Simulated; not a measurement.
Level of theory: DFT PBE, scalar-relativistic, plane waves, PAW. All cells share a 420 eV cutoff and Γ-centred k meshes spaced at most about 0.3 Å⁻¹ (about 0.25 or finer for metals, 2π included). No spin polarisation.

These are static total energies at zero pressure.

Two forms of Ti₂Cl were relaxed alike.

A.

```xyz
6
Lattice="1.5627 0.9022 14.1970 -1.5627 0.9022 14.1970 0.0000 -1.8045 14.1970" Properties=species:S:1:pos:R:3 pbc="T T T"
Ti    0.0000    0.0000   25.0942
Ti    0.0000    0.0000   13.0717
Ti    0.0000    0.0000   17.4967
Ti    0.0000    0.0000   29.5192
Cl    0.0000    0.0000   37.6353
Cl    0.0000    0.0000    4.9556
```

B.

```xyz
3
Lattice="3.1718 0.0000 0.0000 -1.5859 2.7469 0.0000 0.0000 0.0000 6.0026" Properties=species:S:1:pos:R:3 pbc="T T T"
Ti    0.0000    1.8313    2.0147
Ti    1.5859    0.9156    3.9879
Cl    0.0000    0.0000    0.0000
```

Question: Which would you expect to be lower, and how large is the difference?

Answer: A is lower, by 0.32 eV/atom. A has space group R-3m (No. 166), 20.0 Å³/atom and no gap on its mesh; B has the anti-cadmium iodide type, space group P-3m1 (No. 164), 17.4 Å³/atom and no gap. Counting Cl atoms around Ti (those within 1.25 times the shortest such distance or 1.15 times the sum of covalent radii, 1.27 where that leaves under three; a plus sign parts nearer from farther groups; the shortest distance is added where it exceeds 1.18 times the sum of covalent radii; a slash parts the counts of unlike sites), A has Ti 3/3+3 from 4.2 Å and B has Ti 3. Both come from invented guesses.

In P-3m1 an odd number of electrons in the primitive cell allows no gap without spin; a larger cell or a magnetic state could open one. Cells relaxed within their symmetry can be saddle points.
